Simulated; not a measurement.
**CdO2 (Pa-3) at 2 levels of theory**

One geometry, relaxed with PBE; plane waves with PAW potentials, scalar-relativistic. No spin polarisation. Gaps are the least over mesh and band path; pressure is positive in compression.

```xyz
12
Lattice="5.3898 0.0000 0.0000 0.0000 5.3898 0.0000 0.0000 0.0000 5.3898" Properties=species:S:1:pos:R:3 pbc="T T T"
Cd    0.0000    0.0000    0.0000
Cd    0.0000    2.6949    2.6949
Cd    2.6949    0.0000    2.6949
Cd    2.6949    2.6949    0.0000
O     3.1270    4.9578    0.4321
O     2.2628    0.4321    4.9578
O     4.9578    0.4321    3.1270
O     0.4321    4.9578    2.2628
O     0.4321    3.1270    4.9578
O     4.9578    2.2628    0.4321
O     3.1270    3.1270    3.1270
O     2.2628    2.2628    2.2628
```

```
level  cutoff (eV)  k mesh  gap (eV)  pressure (GPa)
  PBE          420   6×6×6      1.27             0.0
```

**Question.** What comes out on the same cell with r2SCAN?

**Answer.**
```json
{"level": "r2SCAN", "cutoff (eV)": "500", "k mesh": "6×6×6", "gap (eV)": "1.77", "pressure (GPa)": "-5.0"}
```

The cell was found from a proposed guess, not taken from experiment.

Wall times with 12 atoms in the input, where recorded: PBE cell relaxation (2 runs), 2.1 to 19 s each; PBE single point, 27 s; r2SCAN single point, 43 s. They ran on one thread of AMD EPYC 9R45 (Zen 5). Each time covers all that its run computed. The hosts were shared, and the program was a development build.
